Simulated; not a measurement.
**The polar optical mode of CsH, worked through**

Computed with DFT PBEsol, spin-orbit coupling, plane waves, PAW. Plane waves to 420 eV; Γ-centred k mesh 6×6×6; fixed occupations. Spin–orbit coupling included, no magnetic order. Phonons by linear response, acoustic sum rule imposed.

The cell is fixed (symmetry leaves no force on the atoms) and stands under -0.2 GPa:
```
Cs H
1.0
     0.00000    3.45460    3.45460
     3.45460    0.00000    3.45460
     3.45460    3.45460    0.00000
Cs H
1 1
Direct
  0.00000 0.00000 0.00000
  0.25000 0.25000 0.25000
```

The cell is the ideal cubic zincblende prototype; this isn't the usual structure of the compound.

Linear response gives ν_TO = 471.1 cm⁻¹, Born charges ±0.997 e (positive on Cs) and ε∞ = 2.612. The primitive cell holds 82.456 Å³, and the masses are 132.905 and 1.008 amu.

Q: Find ν_LO and the static dielectric constant.

A: The long-wave field adds a restoring force: ω_LO² − ω_TO² = Z*²e²/(ε_vac ε∞ μV). In these units ν_LO² − ν_TO² = 4.92064×10⁷ Z*²/(μ V ε∞) cm⁻², with μ = m₁m₂/(m₁ + m₂) = 1.000 amu: 226895 cm⁻². So ν_LO = √(471.1² + 226895) = 669.9 cm⁻¹, and the run gives 669.9. Lyddane–Sachs–Teller then gives ε0 = ε∞ (ν_LO/ν_TO)² = 5.28, against 5.28 in the run (it forms both from the same three quantities, so the match checks the arithmetic only). Between ν_TO and ν_LO the dielectric function is negative and an undamped crystal reflects fully: a reststrahlen band from 14.9 to 21.2 μm.

Q: What do the Clausius–Mossotti polarisability and the Szigeti charge come to?

A: With the Lorentz local field, α = (3V/4π)(ε∞ − 1)/(ε∞ + 2) = 6.88 Å³ for the pair, and e_S = 3Z*/(ε∞ + 2) = 0.65 e. The Born charge includes the electrons' response to the dipole's own local field, and e_S takes that enhancement out. The Lorentz field assumes point-like polarisable ions, a fair picture at this small ε∞.

Q: How strongly does a slow electron couple to the LO mode?

A: For one isotropic parabolic band, Fröhlich's constant is α_F = (1/ε∞ − 1/ε0) √(m* Ry/ħω_LO), with Ry = 13.606 eV, ħω_LO = 83.1 meV and m* in free-electron masses: α_F = 0.1936 × 12.80 × √m* = 2.48 √m*. The band mass isn't part of this run; for m* = 0.1, 0.3 and 1 it gives 0.78, 1.36, 2.48. In weak coupling the polaron lies α_F ħω_LO below the band edge (113 meV at m* = 0.3) with a mass m*(1 + α_F/6); past α_F of about 5 or 6 that expansion fails. A semilocal functional's ε∞ tends to be too large, which taken alone lowers α_F.

Cost: 1 run of about 1.4 core-minutes, on Intel Xeon Platinum 8259CL (Skylake/Cascade Lake) (shared hosts).